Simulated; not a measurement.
**Bi started on a B site and Bi started on a B site, 5.54 Å apart on the ideal sites in zincblende BP, 64 atoms, charge 0**

All numbers come from an electronic-structure code (PAW, plane waves, no spin–orbit coupling) at the single k point (¼, ¼, ¼) without its symmetry partners. The atoms were relaxed with PBEsol in a fixed cell; other functionals are single points on those atoms unless said otherwise. The valence top and gap of the host come from its small cell on a dense mesh, with the band extrema sought between the mesh points, lined up by the mean potential, PBEsol gap 1.11 eV, r²SCAN gap 1.39 eV.

Cell: a = 9.040 Å, b = 9.040 Å, c = 9.040 Å, α = 90.00°, β = 90.00°, γ = 90.00°.

Nearest atoms after relaxation, from the placed atom (for vacancies from the middle of the vacant sites): P at 2.46 Å, P at 2.46 Å, P at 2.47 Å, P at 2.47 Å, B at 3.10 Å, B at 3.10 Å, B at 3.11 Å, P at 3.18 Å.

Chemical potentials μ are those of reference phases of the elements at zero temperature by the same functional (the usual solids, diamond for C, grey Sn, and the molecules H2, N2, O2, F2, Cl2, Br2 and S8).

```
functional  E(defect) − E(host) − Σ nμ + q·E_VBM (eV)  monopole (eV)  alignment (eV)  formation energy at E_F = VBM (eV)  moment (μB)                         wall time, shared host
    PBEsol                                      13.97           0.00            0.00                               13.97  0 (no spin)  32 s on 8 threads of Neoverse-V2 (relaxation)
    r²SCAN                                      16.27           0.00            0.00                               16.27  0 (no spin)               23 s on 8 threads of Neoverse-V2
```

r²SCAN one-electron levels near the gap (the ten most localised at most), from the host's valence top:

| level (eV) | spin | filling | atoms sharing it | element of the atom with most weight |
| --- | --- | --- | --- | --- |
| 0.06 | both | 2.00 | 49.9 | spread |
| 0.20 | both | 2.00 | 48.0 | spread |
| 1.15 | both | 2.00 | 30.1 | spread |
| 1.49 | both | 2.00 | 31.9 | spread |

The charge may sit partly in a band of the host, at the cell's one k point and not at the band edge; then the formation energy is too high and the charge correction doesn't apply as it stands.

All elements are taken at their own reference at once; growth conditions shift these energies, within the limits that competing phases set.

One k point and a cell of this size can leave errors of several tenths of an eV in such numbers.
